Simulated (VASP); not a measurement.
Wanted: the native input for a VASP 6.6.1 run.

```
Task                   : relaxation of cell and atoms
Functional             : PBE
Potentials or basis    : VASP PAW PBE potentials, release 64 (Re)
Cutoff                 : 520 eV
k mesh                 : 19 × 19 × 6
Occupations            : methfessel-paxton, width 0.1 eV
Spin                   : no spin polarisation
Dipole correction      : no
Further INCAR settings : ALGO = Fast; EDIFF = 1e-06; IBRION = 2; EDIFFG = -0.01; NSW = 90; ISIF = 3
```

The structure of Re (an interface model) lies in POSCAR:

```
Re
1.0
    2.7757631600      0.0000000000      0.0000000000
   -1.3878815800      2.4038813900      0.0000000000
    0.0000000000      0.0000000000     13.4262457100
Re
6
Direct
    0.0000000000      0.0000000000      0.0000000000
    0.3333330000      0.6666670000      0.1666666700
    0.6666670000      0.3333330000      0.3333333300
    0.0000000000      0.0000000000      0.5000000000
    0.3333330000      0.6666670000      0.6666666700
    0.6666670000      0.3333330000      0.8333333300
```

The cell was built by a generator and needn't be a form met in nature.

These files were run (other wordings do the same):

INCAR

```
SYSTEM = Re
ALGO = Fast ; EDIFF = 1E-6
EDIFFG = -0.01 ; ENCUT = 520
GGA = PE ; IBRION = 2
ISIF = 3 ; ISMEAR = 1
KPAR = 2 ; LASPH = .TRUE.
LATTICE_CONSTRAINTS = .FALSE. .FALSE. .TRUE. ; LCHARG = .FALSE.
LREAL = .FALSE. ; LWAVE = .FALSE.
NELM = 120 ; NSW = 90
PREC = Accurate ; SIGMA = 0.1
```

KPOINTS

```
k-points
0
G
  19 19 6
  0 0 0
```

Potentials or basis: VASP PAW PBE potentials, release 64 (Re).

Command:

```console
$ cat potpaw_PBE.64/Re/POTCAR > POTCAR
$ mpirun -np 2 vasp_std > vasp.out
```

Results of the run:

```
Relaxed volume                         : 15.05 Å³/atom
Relaxed cell                           : a = 2.776 Å, b = 2.776 Å, c = 13.537 Å, α = 90.00°, β = 90.00°, γ = 120.00°
Space group after relaxing (to 0.05 Å) : Fm-3m (No. 225)
Energy gained by relaxing              : 5.8 meV/atom
Ionic steps                            : 4
Pressure after relaxing                : -1.9 GPa
```

It took 47 min on 2 MPI ranks on Intel(R) Xeon(R) 6975P-C (Granite Rapids), with other jobs on the host, peak memory 0.52 GiB a rank.
